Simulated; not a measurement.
A crystal relaxed with r2SCAN in a plane-wave code has space group P-4m2 (No. 115) and a = 4.096 Å, c = 11.538 Å.

| atom | site | x | y | z |
| --- | --- | --- | --- | --- |
| As | 2e | 0.0000 | 0.0000 | 0.2408 |
| Xx | 2g | 0.0000 | 0.5000 | 0.1203 |
| As | 1b | 0.5000 | 0.5000 | 0.0000 |
| Xx | 2g | 0.0000 | 0.5000 | 0.6387 |
| Sb | 1c | 0.5000 | 0.5000 | 0.5000 |

r2SCAN gives a direct gap of 0.54 eV at Γ. The HSE06 gap is direct at Γ: 0.93 eV. PBE gives a direct gap of 0.10 eV at Γ. Meshes: r2SCAN 6×6×2, HSE06 4×4×2, PBE 6×6×2.

Question: Which element is Xx?
A. Tl
B. In
C. B
D. Ga

Answer: D. Xx is Ga: Ga4SbAs3, ordered on the zincblende lattice (P-4m2) with 8 atoms a cell. As has 4 Ga at 2.48 Å; Ga has 4 As at 2.47–2.48 Å; As has 4 Ga at 2.47 Å; Ga has 2 As at 2.48 Å and 2 Sb at 2.60 Å; Sb has 4 Ga at 2.60 Å.

No spin polarisation and no zero-point or thermal motion; the cell was built from a prototype and may be hypothetical.

No spin-orbit coupling is included; it can move band edges with weight on the heavy atoms by tenths of an eV.

Gaps or overlaps of about a tenth of an eV are at the limit of these meshes: between the points read a gap can be smaller or closed.

The meshes of the hybrids are coarse, so their gaps aren't converged to the digits shown.

Wall time of the runs with 8 atoms in the input: r2SCAN single point, 16 s; PBE band structure, 26 s; PBE relaxation, 34 s; r2SCAN relaxation, 58 s; HSE06 single point, 2.9 min. They ran on 4 threads of Arm Neoverse V1. Each time covers all that its run computed. The hosts were shared with other jobs. The program was a development build.
